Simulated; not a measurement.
Method: DFT PBE, scalar-relativistic, plane waves, PAW. All cells share a 420 eV cutoff and Γ-centred k meshes spaced about 0.3 Å⁻¹ or finer (0.25 for metals, 2π included). No spin polarisation.

A search over trial structures of Hf2S gave this relaxed cell.

```cif
data_structure
_symmetry_space_group_name_H-M 'P6_3/mmc'
_symmetry_Int_Tables_number 194
_cell_length_a 3.3878
_cell_length_b 3.3878
_cell_length_c 11.8051
_cell_angle_alpha 90.000
_cell_angle_beta 90.000
_cell_angle_gamma 120.000
_cell_volume 117.34
loop_
_atom_site_label
_atom_site_type_symbol
_atom_site_symmetry_multiplicity
_atom_site_Wyckoff_symbol
_atom_site_fract_x
_atom_site_fract_y
_atom_site_fract_z
_atom_site_occupancy
Hf1 Hf 4 f 0.33333 0.66667 0.39938 1
S1 S 2 b 0.00000 0.00000 0.25000 1
```

Problem. Is it a true minimum?

Solution. As far as tested, yes. The phonons on a 3×3×1 q mesh of the computed 6-atom cell show no imaginary mode. (Phonon run: 12×12×4 k mesh, Gaussian smearing of 0.10 eV.) After random moves of the atoms it relaxes back. The optical modes at Γ run from 74 to 308 cm⁻¹, and the highest mode on the mesh lies at 315 cm⁻¹. Hf is surrounded by 3 S at 2.63 Å, 3 Hf at 3.08 Å and 7 Hf at 3.39–3.53 Å; S has 6 Hf at 2.63 Å.

These runs have no spin–orbit coupling, which can matter for Hf. Phonons of metals hang on the k mesh and the smearing.

Wall times, where recorded: PBE cell relaxation (6 atoms), 2.9 min on one thread; PBE phonon run, 25 min on 3 threads. They ran on Arm Neoverse V1. Launch command of the longer: `dft run input.yaml --threads 3 --pin off --max-ram 7680MiB --backend cpu --events-out ev --progress --plain --runs-dir out`. Each time covers all that its run computed. The hosts were shared, and the program was a development build.
